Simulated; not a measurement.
All numbers below come from DFT PBE, scalar-relativistic, plane waves, PAW. Settings: cutoff 420 eV, Γ-centred meshes spaced at most about 0.3 Å⁻¹, and about 0.25 Å⁻¹ or finer for metals (2π included), Gaussian smearing. No spin polarisation in the final relaxations.

All energies are static (0 K, no zero-point motion). All come from trial cells, and lower structures may exist.

Question: Order these relaxed structures of Zn₄SO₃ by energy, lowest first, with the energy over the lowest of them.
A.

```
CELL_PARAMETERS angstrom
3.42370 0.00000 0.00000
-1.71185 2.96501 0.00000
0.00000 0.00000 11.10118
ATOMIC_POSITIONS crystal
Zn 0.33333 0.66667 0.03205
Zn 0.33333 0.66667 0.49178
Zn 0.66667 0.33333 0.26205
Zn 0.66667 0.33333 0.72329
S 0.66667 0.33333 0.93561
O 0.33333 0.66667 0.21123
O 0.33333 0.66667 0.67205
O 0.66667 0.33333 0.44194
```

B.

```
CELL_PARAMETERS angstrom
3.45884 0.00000 0.00000
0.00000 3.45884 0.00000
0.00000 0.00000 9.35065
ATOMIC_POSITIONS crystal
Zn 0.50000 0.00000 0.83917
Zn 0.00000 0.50000 0.16083
Zn 0.50000 0.00000 0.38834
Zn 0.00000 0.50000 0.61166
S 0.00000 0.00000 0.00000
O 0.50000 0.50000 0.27614
O 0.00000 0.00000 0.50000
O 0.50000 0.50000 0.72386
```

Answer: B (0 meV/atom), A (26 meV/atom). Forms: B S and O ordered on zinc blende sites, P-4m2; A S and O ordered on wurtzite sites, P3m1. Counting O or S atoms around Zn (for each partner element, those within 1.25 times its shortest distance or 1.15 times the sum of covalent radii, where it is the nearest in units of that sum or under 1.3): B has Zn 4; A has Zn 4.

Cells relaxed within their symmetry can be saddle points. Some types were kept out of the candidates beforehand, so the set may lack a known form.

Of two of the runs behind this (PBE cell relaxation; inputs of 8 atoms), the shorter took 61 s of wall time and the longer 2.2 min, on one thread of Intel Xeon 6975P-C (Granite Rapids). Launch command: `dft run input.yaml --threads 1 --pin off --max-ram 2560MiB --backend cpu --events-out ev --progress --plain --runs-dir out`. The hosts were shared, and the program was a development build.
